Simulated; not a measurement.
All numbers below come from DFT PBE, scalar-relativistic, plane waves, PAW. Settings of the last relaxation (3-atom cell): 420 eV, 12×12×12 k points, Gaussian smearing of 0.10 eV, no spin polarisation.

Energies over the elements count from the elements' standard structures at the same level, with no fitted energy shifts.

**Question.** Propose a candidate for a cubic metal with formula Zr₂Si, with a formation energy near −0.43 eV/atom and about 22 Å³ per atom, in a cell of 3 atoms.

**Answer.** Zr₂Si, space group Fm-3m (No. 225). Around Zr lie 4 Si at 2.76 Å and 6 Zr at 3.19 Å; Si is surrounded by 8 Zr at 2.76 Å.

```yaml
crystal:
  lattice:
    - [0.00000, 3.18858, 3.18858]
    - [3.18858, 0.00000, 3.18858]
    - [3.18858, 3.18858, 0.00000]
  atoms:
    - { symbol: Zr, position: [0.75000, 0.75000, 0.75000] }
    - { symbol: Zr, position: [0.25000, 0.25000, 0.25000] }
    - { symbol: Si, position: [0.00000, 0.00000, 0.00000] }
```

| Item | Value |
| --- | --- |
| Volume per atom | 21.61 Å³ |
| Density | 5.39 g/cm³ |
| Energy over the elements | −0.43 eV/atom |
| Gap on the 12×12×12 mesh of the 3-atom cell | 0 eV (a metal) |

The structure comes from a generated guess, relaxed at this level; another structure or a mixture of phases may lie lower. The answer needn't be unique; the calculation gave this one.

A structure relaxed within its symmetry needn't be a true minimum.

Wall times with 3 atoms in the input, where recorded: PBE single point (2 runs), 3.4 to 6.3 s each; PBE cell relaxation (2 runs), 3.9 to 6.6 s each. They ran on one thread of Intel Xeon Platinum 8488C (Sapphire Rapids). This isn't a like-for-like benchmark. The hosts were shared, so the times are rough. The program was a development build.
